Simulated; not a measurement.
## Computed properties of PAs (buckled honeycomb monolayer)

All numbers come from a plane-wave code. No magnetic order and no zero-point or thermal motion; the cell was built from a prototype and may be hypothetical.

PAs (buckled honeycomb monolayer), relaxed with r2SCAN. The sheet's in-plane cell has a = 3.433 Å, b = 3.433 Å (γ = 120.0°), and its outermost atoms lie 1.30 Å apart along the normal. Around P lie 3 As at 2.37 Å; around As lie 3 P at 2.37 Å.

```xyz
2
Lattice="3.4335 0.0000 0.0000 -1.7167 2.9735 0.0000 0.0000 0.0000 26.2828" Properties=species:S:1:pos:R:3 pbc="T T F"
P     0.0000    1.9823    8.4712
As    1.7167    0.9912    9.7702
```
Periodic in the plane only; c spans the vacuum.

Relaxed lattice by functional, symmetry kept:

| functional | k mesh | a (Å) | thickness (Å) |
| --- | --- | --- | --- |
| PBE | 12×12×1 | 3.452 | 1.32 |
| r2SCAN | 12×12×1 | 3.433 | 1.30 |
| PBEsol | 12×12×1 | 3.400 | 1.32 |

Band edges at fixed r2SCAN geometry:
```
  level   k mesh  gap (eV)      kind           edges  least direct gap (eV)
    LDA  12×12×1      1.80  indirect  Γ → Γ–M (0.67)                   2.02
    PBE  12×12×1      1.90  indirect  Γ → Γ–M (0.67)                   2.14
PBE+SOC  12×12×1      1.81  indirect  Γ → Γ–M (0.67)                   2.09
 r2SCAN  12×12×1      2.21  indirect  Γ → Γ–M (0.67)                   2.43
  HSE06    6×6×1      2.58  indirect  Γ → Γ–M (0.67)                   2.90
   PBE0    6×6×1      3.26  indirect  Γ → Γ–M (0.67)                   3.59
```
PBE: smearing of 0.02 eV; the others have fixed occupations.
Wave cutoffs: 420 eV, 500 eV (r2SCAN).
Points off the special ones are mesh points or PBE's searched band edges, reused at the other levels.

HSE06 gives an indirect gap of 2.58 eV, from Γ to Γ–M (0.67 of the way from Γ); the least direct gap is 2.90 eV at Γ–M (0.60 of the way from Γ). Spin-orbit coupling changes the PBE gap by -0.09 eV, to 1.81 eV.

r2SCAN covers 45 % of the step from PBE to HSE06. Spin-orbit coupling moves the least or the direct gap by up to 0.09 eV, so it is at the margin where a tenth of an eV counts. All these functionals give a gap of the same kind, indirect.

Only the levels marked +SOC include spin-orbit coupling.

The meshes of the hybrids are coarse, so their gaps aren't converged to the digits shown.
